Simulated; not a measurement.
A trial form of Al₃Ru₂

The calculation used DFT PBE, scalar-relativistic, plane waves, PAW. Cutoff 420 eV, Gaussian smearing, Γ-centred meshes. Cell and atoms relax first on a coarse mesh and then on a finer one. In between, the cell is made exact in the group found at 0.06 Å. In metals the finer mesh still leaves noise of several meV/atom or more. The steps can't lower the symmetry of their start. No spin polarisation in the relaxation; trial moments died out in a coarse test.

The cell of Al₃Ru₂ is invented: random cell by space group and Wyckoff sites (P6/mmm, No. 191). Its size is a rough estimate.

```
Al Ru
1.0
     4.00917    0.00000    0.00000
    -2.00458    3.47204    0.00000
     0.00000    0.00000    5.32557
Al Ru
3 2
Direct
  0.50000 0.00000 0.00000
  0.00000 0.50000 0.00000
  0.50000 0.50000 0.00000
  0.33333 0.66667 0.50000
  0.66667 0.33333 0.50000
```

Formation energies are uncorrected and refer to the elements' standard structures at the same level.

Problem. What does it relax into?

Solution. The symmetry stays P6/mmm (No. 191). The volume per atom grows by 34.4 %, from 14.8 to 19.9 Å³. The shortest distance goes from 2.00 Å (Al–Al) to 2.50 Å (Al–Ru). The ratio c/a of the conventional cell changes by a factor of 0.54. The energy falls by about 2.6 eV/atom (the start's value is from the coarse mesh). Conventional cell: a = 5.436 Å, c = 3.892 Å. Al is surrounded by 4 Ru at 2.50 Å and 4 Al at 2.72 Å; Ru has 6 Al at 2.50 Å and 3 Ru at 3.14 Å.

```cif
data_structure
_symmetry_space_group_name_H-M 'P 1'
_symmetry_Int_Tables_number 1
_cell_length_a 5.4363
_cell_length_b 5.4363
_cell_length_c 3.8921
_cell_angle_alpha 90.000
_cell_angle_beta 90.000
_cell_angle_gamma 120.000
_cell_volume 99.61
loop_
_atom_site_label
_atom_site_type_symbol
_atom_site_fract_x
_atom_site_fract_y
_atom_site_fract_z
_atom_site_occupancy
Al1 Al 0.50000 0.00000 0.00000 1
Al2 Al 0.00000 0.50000 0.00000 1
Al3 Al 0.50000 0.50000 0.00000 1
Ru1 Ru 0.33333 0.66667 0.50000 1
Ru2 Ru 0.66667 0.33333 0.50000 1
```

Problem. How does it come out in energy, and is it a metal?

Solution.

- Formation energy: +0.04 eV/atom
- Gap on the 12×12×10 mesh of the 5-atom cell: 0 eV (a metal)

A positive value: parting into the elements would lower its energy.

The last run used Gaussian smearing of 0.10 eV. A structure relaxed within its symmetry needn't be a true minimum. In all, the 3 runs took 4.8 min on 1 thread of Intel(R) Xeon(R) Processor @ 2.50GHz (Skylake/Cascade Lake) (shared host). Another cell of Al3Ru2 relaxed alike, in P6_3/m, lies 85 meV/atom lower, so this cell isn't the stable form at this level.
